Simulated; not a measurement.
**Li2O: the band gap up the ladder of functionals**

An exercise on one series of results from a longer session: the logs are not shown, and one member is left open.

Code: an electronic-structure code. PAW datasets, plane waves. The values are computed, spin-unpolarised, and not measurements.

## Starting point

The cell was relaxed beforehand with r2SCAN.

Space group Fm-3m (No. 225), cubic; a = 4.573 Å in the conventional setting, 7.97 Å³ an atom. O has 8 Li at 1.98 Å; Li has 4 O at 1.98 Å.

Structure file:

```cif
data_structure
_symmetry_space_group_name_H-M 'P 1'
_symmetry_Int_Tables_number 1
_cell_length_a 3.2334
_cell_length_b 3.2334
_cell_length_c 3.2334
_cell_angle_alpha 60.000
_cell_angle_beta 60.000
_cell_angle_gamma 60.000
_cell_volume 23.90
loop_
_atom_site_label
_atom_site_type_symbol
_atom_site_fract_x
_atom_site_fract_y
_atom_site_fract_z
_atom_site_occupancy
O1 O 0.00000 0.00000 0.00000 1
Li1 Li 0.25000 0.25000 0.25000 1
Li2 Li 0.75000 0.75000 0.75000 1
```

Set-up of the first run:

File input.yaml:

```yaml
crystal:
  lattice:
    - [0.0, 2.2863684468, 2.2863684468]
    - [2.2863684468, 0.0, 2.2863684468]
    - [2.2863684468, 2.2863684468, 0.0]
  atoms:
    - { symbol: O, position: [0.0, 0.0, 0.0] }
    - { symbol: Li, position: [0.25, 0.25, 0.25] }
    - { symbol: Li, position: [0.75, 0.75, 0.75] }
kpoints:
  mp_grid: { grid: [10, 10, 10] }
  band_path:
    path:
      - [[0.0, 0.0, 0.0], [0.5, -3.565739924461e-34, 0.5], [0.625, 0.25, 0.625]]
      - [[0.375, 0.375, 0.75], [0.0, 0.0, 0.0], [0.5, 0.5, 0.5], [0.5, 0.25, 0.75], [0.5, -3.565739924461e-34, 0.5]]
    npoints: 10
hamiltonian:
  xc: pbe
scf:
  occupations: { method: fermi_dirac, width: 0.02 }
  n_extra_bands: 4
output:
  forces: true
  stress: true
  eigenvalues: true
```

On the command line:

```console
> dft run input.yaml --threads 4 --pin off --max-ram 7372MiB --backend cpu --events-out ev --progress --plain --runs-dir out
```

Steps of the session up to this table: PBE bands along the symmetry lines; Single point with r2SCAN; Single point with HSE06; PBE0; Single point with LDA; One-shot GW from PBE; G0W0 on PBE; Single point with DDH-PBE0; Single point with Hartree-Fock; Single point with r2SCAN0.

One of the session's tables, all rows but one given; the rest of the session is left out.

| level | gap (eV) |
| --- | --- |
| PBE | 5.05 |
| r2SCAN | 5.77 |
| HSE06 | 6.65 |
| PBE0 | 7.39 |
| LDA | 4.86 |
| G0W0@PBE (71 empty bands) | 7.16 |
| G0W0@PBE (177 empty bands) | ? |
| DDH-PBE0 | 8.28 |
| Hartree-Fock | 15.07 |
| r2SCAN0 | 7.84 |

Q: Estimate the row for G0W0@PBE (177 empty bands) from the others.

The run gave: gap (eV): 7.40. In the column «gap (eV)» it lies between PBE0 (7.39) and r2SCAN0 (7.84).

Meshes: PBE 10×10×10, r2SCAN 10×10×10, HSE06 6×6×6, PBE0 6×6×6, LDA 10×10×10, DDH-PBE0 6×6×6, Hartree-Fock 6×6×6, r2SCAN0 6×6×6

In words: The gap runs from 4.86 eV (LDA) to 15.07 eV (Hartree-Fock). PBE reaches 68 % of the G0W0@PBE value, and r2SCAN 78 %. PBE0 lies 0.73 eV above HSE06, which differs from it by screening the long-range exchange. Hartree-Fock lies above G0W0@PBE by 7.7 eV. No extrapolation in bands, cutoff or mesh was made for G0W0.

Caveats from the session: Warnings in the runs' records: stress exchange threshold loose, stress scf threshold loose.

Cost: 10 timed runs behind this (inputs of 3 atoms) needed 0.47 to 28 s of wall time each (median 8.9 s), on 4 threads of Arm Neoverse V1. Of these: LDA single point, 0.47 s; PBE band structure, 0.53 s; r2SCAN single point, 0.87 s; PBE0 single point, 8.7 s; HSE06 single point, 9.1 s; r2SCAN0 single point, 12 s. This isn't a like-for-like benchmark. The hosts were shared, so the times are rough. The program was a development build.
